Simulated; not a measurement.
SnH2 under compression: one row to predict

The structure comes from a generated guess, relaxed at this level; another structure or a mixture of phases may lie lower.

Method: DFT PBE, scalar-relativistic, plane waves, PAW. Settings of the last relaxation (6-atom cell): 420 eV, 10×10×10 k points, Gaussian smearing of 0.01 eV, no spin polarisation.

```yaml
crystal:
  lattice:
    - [-2.48815, 2.48815, 3.44582]
    - [2.48815, -2.48815, 3.44582]
    - [2.48815, 2.48815, -3.44582]
  atoms:
    - { symbol: Sn, position: [0.75000, 0.25000, 0.50000] }
    - { symbol: Sn, position: [0.00000, 0.00000, 0.00000] }
    - { symbol: H, position: [0.44474, 0.44474, 0.00000] }
    - { symbol: H, position: [0.19474, 0.69474, 0.50000] }
    - { symbol: H, position: [0.30526, 0.80526, 0.50000] }
    - { symbol: H, position: [0.55526, 0.55526, 0.00000] }
```

The cell was set to several volumes, with shape and atoms relaxed at each where symmetry leaves them free. Pressure is positive in compression, and energies count from the lowest row.

```
row  V (Å³/atom)  P (GPa)  ΔE (meV/atom)
  1       12.515     5.27           24.7
  2       12.942     3.58           13.0
  3       13.369        ?              ?
  4       13.795     0.99            1.3
  5       14.222     0.00            0.0
  6       14.648    -0.83            1.1
  7       15.075    -1.52            4.3
  8       15.644    -2.27           11.1
```

Task: Find B = −V·ΔP/ΔV from rows 4 and 6 and from rows 1 and 2, and from the two its slope B′ and its value B0 at zero pressure.

Result: Rows 4 and 6 give −(13.795 + 14.648)/2 × (-0.83 − (0.99))/(14.648 − 13.795) = 30.3 GPa at a mean pressure of 0.08 GPa. Rows 1 and 2 give −(12.515 + 12.942)/2 × (3.58 − (5.27))/(12.942 − 12.515) = 50.4 GPa at a mean pressure of 4.42 GPa. So B′ = (50.4 − 30.3)/(4.42 − (0.08)) = 4.63 and B0 = 30.3 − 4.63 × (0.08) = 29.9 GPa. A third-order Birch–Murnaghan fit to all the energies gives B0 = 30.1 GPa and B′ = 4.9.

Task: Estimate the pressure and energy of row 3.

Result: From row 5, V0 = 14.222 × (1 + (0.00)/29.9) = 14.222 Å³/atom. Murnaghan's form P = (B0/B′)·[(V0/V)^B′ − 1] gives (29.9/4.63) × [(14.222/13.369)^4.63 − 1] = 2.14 GPa; the computed pressure is 2.17 GPa, so the estimate is off by -0.03 GPa. The work of compression from row 4, with the mean of the two pressures, gives ΔE = 1.3 + (2.14 + 0.99)/2 × (13.795 − 13.369)/160.2 × 1000 = 5.5 meV/atom (1 eV/Å³ = 160.2 GPa); the computed value is 5.4 meV/atom.

All volumes keep the k mesh of the relaxed cell. A later test with randomly moved atoms came back to the same energy, though modes that don't fit the test's cell weren't probed.

Wall-clock times with 6 atoms in the input, where recorded: PBE cell relaxation (2 runs), 13 to 45 s each; PBE fixed-volume relaxation (7 runs), 38 to 48 s each. They ran on one thread of Arm Neoverse V1. Launch command: `dft run input.yaml --threads 1 --pin off --max-ram 2560MiB --backend cpu --events-out ev --progress --plain --runs-dir out`. This isn't a like-for-like benchmark. The hosts were shared, and the program was a development build.
